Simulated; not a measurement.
Method: DFT PBE, scalar-relativistic, plane waves, PAW. All cells share a 420 eV cutoff and Γ-centred k meshes spaced at most about 0.3 Å⁻¹ (about 0.25 or finer for metals, 2π included). Spin is collinear in cells that carry moments; the others ran without spin or lost their moments.

Temperature and zero-point effects are left out.

Question: Order these relaxed structures of Ti3BiO3 by energy, lowest first, with the energy over the lowest of them.
A. (parallel moments up to 0.4 μB) Space group P4/mmm (No. 123), tetragonal, a = 3.958 Å, c = 6.332 Å. Ti on a site of symmetry 4/mmm has 2 O at 2.02 Å and 4 Bi at 2.80 Å; around Ti on a site of symmetry mmm lie 2 O at 1.98 Å, 4 O at 2.29 Å and 4 Ti at 2.80 Å; Bi is surrounded by 4 Ti at 2.80 Å and 2 O at 3.17 Å; O on a site of symmetry 4mm has 1 Ti at 2.02 Å, 1 O at 2.28 Å and 4 Ti at 2.29 Å; 1 more site not described.
B. (no moments) Space group P-6m2 (No. 187), hexagonal, a = 7.261 Å, c = 2.848 Å. Ti has 4 O at 2.07 Å, 2 Ti at 2.60 Å, 2 Ti at 2.85 Å and 2 Bi at 3.04 Å; around Bi lie 2 Bi at 2.85 Å, 6 Ti at 3.04 Å and 6 O at 3.68 Å; O is surrounded by 4 Ti at 2.07 Å, 2 O at 2.62 Å, 2 O at 2.85 Å, 2 Ti at 3.34 Å and 2 Bi at 3.68 Å.
C. (no moments) Space group P4/mmm (No. 123), tetragonal, a = 2.990 Å, c = 10.216 Å. Ti on a site of symmetry 4mm is surrounded by 4 O at 2.16 Å, 1 O at 2.49 Å, 4 Ti at 2.99 Å, 4 Ti at 3.26 Å and 4 Bi at 3.37 Å; Ti on a site of symmetry 4/mmm is surrounded by 6 O at 2.05–2.11 Å; around Bi lie 4 Bi at 2.99 Å, 2 O at 3.05 Å and 8 Ti at 3.37 Å; O on a site of symmetry 4mm has 5 Ti at 2.05–2.16 Å, 8 O at 2.95–2.99 Å and 1 Bi at 3.05 Å; 1 more site not described.

Answer: B (0 meV/atom), C (38 meV/atom), A (124 meV/atom). Counting O atoms around Bi and Ti (those within 1.25 times the shortest such distance or 1.15 times the sum of covalent radii; a plus sign parts nearer from farther groups; the shortest distance is added where it is long for a bond; a slash parts the counts of unlike sites): B has Ti 4, Bi 6 from 3.7 Å; C has Ti 4+1/6, Bi 2 from 3.1 Å; A has Ti 2/2+4, Bi 2+8 from 3.2 Å. All come from invented guesses.

These runs have no spin–orbit coupling, which can matter for Bi. In P-6m2 an odd number of electrons in the primitive cell allows no gap without spin; a larger cell or a magnetic state could open one. A magnetic state wasn't ruled out in cells without spin, among them P-6m2. The magnetic state reached may not be the lowest. Cells relaxed within their symmetry can be saddle points. Some candidate types were left out of the draw beforehand, so a known form may be missing.
